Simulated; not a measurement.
An input:

```yaml
crystal:
  lattice:
    - [-1.6063838875, 1.6762335287, 1.2296623296]
    - [1.6762335287, -1.6063838875, 1.2296623296]
    - [2.7970700476, 2.7970700476, -1.1017325838]
  atoms:
    - { symbol: Ni, position: [0.0077243026, 0.9922756974, 0.0], spin: 0.762 }
    - { symbol: Ni, position: [0.7422756974, 0.2577243026, 0.5], spin: 0.762 }
hamiltonian:
  xc: r2scan
  pseudopotentials:
    kind: paw
    paw:
      Ni: "pseudopotentials/Ni.paw"
basis:
  ecutwfc: 500
  fft_grid_basis: typed
kpoints:
  mp_grid: { grid: [17, 17, 9], shift: [0, 0, 0] }
magnetization:
  spin_polarized: true
scf:
  occupations: { method: fermi_dirac, width: 0.05 }
  lower_state_search: "off"
output:
  stress: true
  write_density: true
  write_potential: true
  elf: true
  volumetric_format: npy
```

Terminal output

```
Engine: dft, x86_64-unknown-linux-gnu
Pseudopotentials: kind: paw
Pseudopotential: Ni, paw, valence charge 18, recommended cutoff 500 eV (meta_gga) 
Functional definition: r2SCAN
  parameter k0 = 0.174
  parameter k1 = 0.065
  parameter a1 = 4.9479
  exchange = r2scan_x(k0 = k0, k1 = k1, a1 = a1)
  correlation = r2scan_c
Crystal: 2 atoms, lattice volume = 22.833 Å³
Basis set: ecut = 500 eV, 593 PW (Γ), exchange–correlation on 80×80×120 points (64 copies of the dense FFT grid, shifted against one another)
Bands: 23, of which v1, the nominal top of the filled ones, is band 18 counted from 1 (17 counted from 0)
Symmetry: 4 space group operations
Space group: C2/c (ITA 15), of the structure as read, at distance tolerance 2.8e-5 Å
Magnetic group: BNS 15.85 (UNI 92), of the structure as read, at distance tolerance 2.8e-5 Å
k-points: 693 of 2601
Non-local potential: Ni, projectors of the file, l = 0: 3, l = 1: 2, l = 2: 3, l = 3: 1
PAW form: soft (Blöchl's): semilocal exchange-correlation on the pseudo side does not see the compensation charge
PAW frozen core: Ni, regenerated for the run's functional (the file was generated under x = pbe(κ = 0.804, μ = 0.2195149727645171), c = pbe(β = 0.06672455060314922))
PAW one-centre angular grid: Ni, 590 points (default); XC on 160 Gauss nodes
Initial density: superposition of atomic densities (chi_scale 0.1, normalization cell)
Starting moments: Σ|m| = 1.524 μB on 2 of 2 sites
Initial wavefunctions: pseudopotential atomic-orbital guess
Functional: x = r2scan, c = r2scan; τ floored in thin density (d = 2e-4 eV/Å³)
iter 1 solved again at ethr=1.54e-3 eV; its pass at ethr=3.10e-3 eV (dr2=5.54e-1 eV) is discarded
SCF iter   1: F=-11689.966366 eV  HF=-11690.038470 eV  |F-HF|=7.21e-2  |Δ(HF+E_count)|=         —  Δρ=4.23e-2 (↑4.23e-2 ↓2.86e-2)  dr2=5.53e-1  dr2_τ=1.31e-2  dr2_m=2.94e-2  M=1.325 μB ∫|m|=1.404 μB  β_m=0.30  ethr=1.54e-3  ⟨swp⟩=1.0  Hψ=177069  notcnv=0
SCF iter   2: F=-11690.193838 eV  HF=-11690.177865 eV  |F-HF|=1.60e-2  |Δ(HF+E_count)|=   1.39e-1  Δρ=2.46e-2 (↑2.46e-2 ↓1.27e-2)  dr2=1.29e-1  dr2_τ=1.89e-3  dr2_m=2.62e-2  M=1.345 μB ∫|m|=1.456 μB  β_m=1.00  ethr=1.54e-3  ⟨swp⟩=3.8  Hψ=61660  notcnv=0  κ⁻¹=1.0e0(r=1)
SCF iter   3: F=-11690.232944 eV  HF=-11690.201960 eV  |F-HF|=3.10e-2  |Δ(HF+E_count)|=   2.41e-2  Δρ=1.05e-2 (↑1.05e-2 ↓5.17e-3)  dr2=1.67e-2  dr2_τ=3.97e-4  dr2_m=7.63e-3  M=1.341 μB ∫|m|=1.552 μB  β_m=1.00  ethr=3.59e-4  ⟨swp⟩=2.7  Hψ=60429  notcnv=0  κ⁻¹=3.5e-3(r=2)
SCF iter   4: F=-11690.238244 eV  HF=-11690.196069 eV  |F-HF|=4.22e-2  |Δ(HF+E_count)|=   5.89e-3  Δρ=4.13e-3 (↑2.70e-3 ↓4.13e-3)  dr2=4.74e-4  dr2_τ=1.65e-5  dr2_m=1.95e-3  M=1.352 μB ∫|m|=1.600 μB  β_m=1.00  ethr=4.65e-5  ⟨swp⟩=2.3  Hψ=67256  notcnv=0  defer=41  κ⁻¹=2.3e-4(r=3)
SCF iter   5: F=-11690.241270 eV  HF=-11690.212646 eV  |F-HF|=2.86e-2  |Δ(HF+E_count)|=   1.66e-2  Δρ=4.80e-3 (↑6.97e-4 ↓4.80e-3)  dr2=2.22e-3  dr2_τ=6.38e-6  dr2_m=1.45e-3  M=1.373 μB ∫|m|=1.637 μB  β_m=1.00  ethr=1.32e-6  ⟨swp⟩=2.4  Hψ=72733  notcnv=0  defer=58  κ⁻¹=2.3e-5(r=4)
SCF iter   6: F=-11690.243406 eV  HF=-11690.220760 eV  |F-HF|=2.26e-2  |Δ(HF+E_count)|=   8.11e-3  Δρ=2.89e-3 (↑4.98e-4 ↓2.89e-3)  dr2=8.46e-4  dr2_τ=7.68e-6  dr2_m=5.07e-4  M=1.385 μB ∫|m|=1.658 μB  β_m=1.00  ethr=1.32e-6  ⟨swp⟩=2.2  Hψ=59058  notcnv=0  defer=58  κ⁻¹=1.3e-5(r=5)
SCF iter   7: F=-11690.244500 eV  HF=-11690.228409 eV  |F-HF|=1.61e-2  |Δ(HF+E_count)|=   7.65e-3  Δρ=2.96e-3 (↑7.51e-4 ↓2.96e-3)  dr2=1.13e-3  dr2_τ=6.02e-6  dr2_m=4.12e-4  M=1.397 μB ∫|m|=1.678 μB  β_m=1.20  ethr=1.32e-6  ⟨swp⟩=2.1  Hψ=57344  notcnv=0  defer=58
Mixer restart at iter 7: flushing history
spin-set hold released at iteration 7 (site moments contracting): the magnetisation degrees of freedom join the quasi-Newton model from the next iteration; the mixer history was flushed
SCF iter   8: F=-11690.245400 eV  HF=-11690.233452 eV  |F-HF|=1.19e-2  |Δ(HF+E_count)|=   5.04e-3  Δρ=1.84e-3 (↑6.94e-4 ↓1.84e-3)  dr2=3.48e-4  dr2_τ=3.49e-6  dr2_m=1.85e-4  M=1.407 μB ∫|m|=1.694 μB  β_m=1.20  ethr=1.32e-6  ⟨swp⟩=2.2  Hψ=49353  notcnv=0  defer=58  κ⁻¹=1.0e0(r=1)
SCF iter   9: F=-11690.246682 eV  HF=-11690.242038 eV  |F-HF|=4.64e-3  |Δ(HF+E_count)|=   8.59e-3  Δρ=1.72e-3 (↑5.40e-4 ↓1.72e-3)  dr2=2.99e-4  dr2_τ=1.08e-6  dr2_m=1.80e-4  M=1.431 μB ∫|m|=1.728 μB  β_m=1.20  ethr=9.67e-7  ⟨swp⟩=2.0  Hψ=62652  notcnv=0  defer=58  κ⁻¹=6.6e-2(r=2)
SCF iter  10: F=-11690.247371 eV  HF=-11690.245549 eV  |F-HF|=1.82e-3  |Δ(HF+E_count)|=   3.51e-3  Δρ=8.47e-4 (↑4.75e-4 ↓8.47e-4)  dr2=4.68e-5  dr2_τ=5.16e-7  dr2_m=5.17e-5  M=1.447 μB ∫|m|=1.753 μB  β_m=1.20  ethr=8.31e-7  ⟨swp⟩=2.0  Hψ=61888  notcnv=0  defer=58  κ⁻¹=7.5e-3(r=3)
Error: SIGTERM received: cancelled by the caller after 10 completed SCF iterations
```

The calculation hadn't finished when its time ran out.

The r2SCAN equation of state behind this (2 atoms in its input) was stopped at its time limit after 1.7 min of wall time on one thread of Intel Xeon Platinum 8259CL (Skylake/Cascade Lake). The command was `dft run input.yaml --threads 1 --pin off --max-ram 3584MiB --backend cpu --events-out ev --progress --plain --runs-dir out`. The host was shared, so the time is rough. The program was a development build.
